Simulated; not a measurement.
Trial structure of GaBSb₂, not yet relaxed:

```xyz
4
Lattice="3.9251 0.0000 0.0000 -1.9625 3.3992 0.0000 0.0000 0.0000 6.4801" Properties=species:S:1:pos:R:3 pbc="T T T"
Ga    1.9625    1.1331    3.2445
B     0.0000    2.2661    0.0044
Sb    1.9625    1.1331    5.6650
Sb    0.0000    2.2661    2.4250
```

Computed with DFT PBE, scalar-relativistic, plane waves, PAW. Plane waves to 420 eV, a k mesh through Γ of 6×6×4 on the computed 4-atom cell and Gaussian smearing (0.10 eV); no spin polarisation.

Energies over the elements count from the elements' standard structures at the same level, with no fitted energy shifts.

Question: Estimate its pressure, forces and energy as it stands.

Answer: The pressure is 10.1 GPa (the mean over three directions, positive in compression), the largest force is 3.20 eV/Å, and the energy is +0.49 eV/atom against the elements. The shortest distance is 2.41 Å.

Question: Is it a good guess?

Answer: A rough one: relaxing gains about 0.20 eV/atom (the start's value is from the coarse mesh, so the gain is rough) in 10 ionic steps and ends at +0.29 eV/atom on the finer mesh. The symmetry stays P3m1 (No. 156). The volume per atom grows by 10.0 %, from 21.6 to 23.8 Å³. The shortest distance goes from 2.41 Å (B–Sb and Ga–Sb) to 2.31 Å (B–Sb). Conventional cell: a = 4.025 Å, c = 6.780 Å. Around Ga lie 4 Sb at 2.57–2.66 Å; B is surrounded by 4 Sb at 2.31–2.43 Å; around Sb on its first site lie 3 B at 2.43 Å and 1 Ga at 2.66 Å; 1 more site not described.

The last run used a 12×12×8 mesh (in the run's order of axes) for its 4-atom cell and Gaussian smearing of 0.10 eV. These runs have no spin–orbit coupling, which can matter for Sb. The relaxation can't lower the symmetry of the start, and the grade says only how near the guess is to its own end. Symmetry constrained the relaxation, so the result can be a saddle point. Another cell of GaBSb2 relaxed alike, in P-4m2, lies 37 meV/atom lower, so this cell isn't the stable form at this level.

Wall time of the runs with 4 atoms in the input, where recorded: PBE single point, 3.5 s; PBE cell relaxation (3 runs), 23 s to 1.9 min each. They ran on one thread of Intel Xeon Platinum 8488C (Sapphire Rapids). Launch command: `dft run input.yaml --threads 1 --pin off --max-ram 2560MiB --backend cpu --events-out ev --progress --plain --runs-dir out`. Each time covers all that its run computed. The hosts were shared, and the program was a development build.
